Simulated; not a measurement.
CeTe2 under several functionals and dispersion corrections (calculated)

Starting cell:

```cif
data_structure
_symmetry_space_group_name_H-M 'P4/nmm:1'
_symmetry_Int_Tables_number 129
_cell_length_a 4.5615
_cell_length_b 4.5615
_cell_length_c 8.9549
_cell_angle_alpha 90.000
_cell_angle_beta 90.000
_cell_angle_gamma 90.000
_cell_volume 186.33
loop_
_atom_site_label
_atom_site_type_symbol
_atom_site_symmetry_multiplicity
_atom_site_Wyckoff_symbol
_atom_site_fract_x
_atom_site_fract_y
_atom_site_fract_z
_atom_site_occupancy
Ce1 Ce 2 c 0.50000 0.00000 0.26727 1
Te1 Te 2 c 0.50000 0.00000 0.63425 1
Te2 Te 2 a 0.00000 0.00000 0.00000 1
```

Plane waves and PAW, scalar-relativistic (no spin–orbit coupling), 6×6×4 k-mesh. No spin polarisation. In the setting of the table the starting cell (space group P4/nmm) has 4.561 × 4.561 × 8.955 Å. Each functional was followed to zero pressure with shape and atoms relaxed, then fitted over four more volumes within ±4 % of it.

(1) Order the functionals by equilibrium volume, smallest first.
A. LDA
B. rPW86-PBE + rVV10
C. revPBE

(2) What are the cells and stiffnesses?

## Answers

(1) A (28.24 Å³/atom), C (31.24 Å³/atom), B (31.46 Å³/atom).

(2) 
| functional | V0 (Å³/atom) | cell | B0 (GPa) | B′ from the pressures | gap on the mesh | cutoff (eV) |
| --- | --- | --- | --- | --- | --- | --- |
| revPBE | 31.24 | 4.572 × 4.572 × 8.974 Å | 50 | 4.4 | zero (metallic on this mesh) | 420 |
| rPW86-PBE + rVV10 | 31.46 | 4.588 × 4.588 × 8.968 Å | 54 | 4.2 | zero (metallic on this mesh) | 420 |
| LDA | 28.24 | 4.417 × 4.417 × 8.685 Å | 65 | 4.4 | zero (metallic on this mesh) | 420 |

The volumes span 11.4 %, from LDA to rPW86-PBE + rVV10. The stiffness doesn't follow the volume steadily: stiffest LDA (65 GPa at 28.24 Å³/atom), softest revPBE (50 GPa at 31.24 Å³/atom), yet rPW86-PBE + rVV10 is stiffer than revPBE in a larger cell (54 against 50 GPa). The zeros are band overlaps of 0.13 to 0.25 eV, small enough to be the functionals' gap error.

Caveats: without a Hubbard U or exact exchange f levels lie too near the Fermi level, so a zero gap can be false.

Points behind the fit for rPW86-PBE + rVV10:

```tsv
V (Å³/atom)	E − Emin (meV/atom)	P (GPa)
30.209	9.05	2.39
30.839	2.17	1.14
31.468	0.00	0.01
32.098	2.07	-1.00
32.727	7.96	-1.92
```

Run times: 18 of the runs behind this (inputs of 6 atoms) took 7.3 to 20 s of wall time each (median 14 s), on 8 threads of Arm Neoverse V1. For example: revPBE fixed-volume relaxation (6 runs), 8 to 15 s each; LDA fixed-volume relaxation (6 runs), 7.3 to 14 s each. Launch command: `dft run input.yaml --threads 8 --pin off --max-ram 12288MiB --backend cpu --events-out ev --progress --plain --runs-dir out`. This isn't a like-for-like benchmark. The hosts were shared with other jobs. The program was a development build.
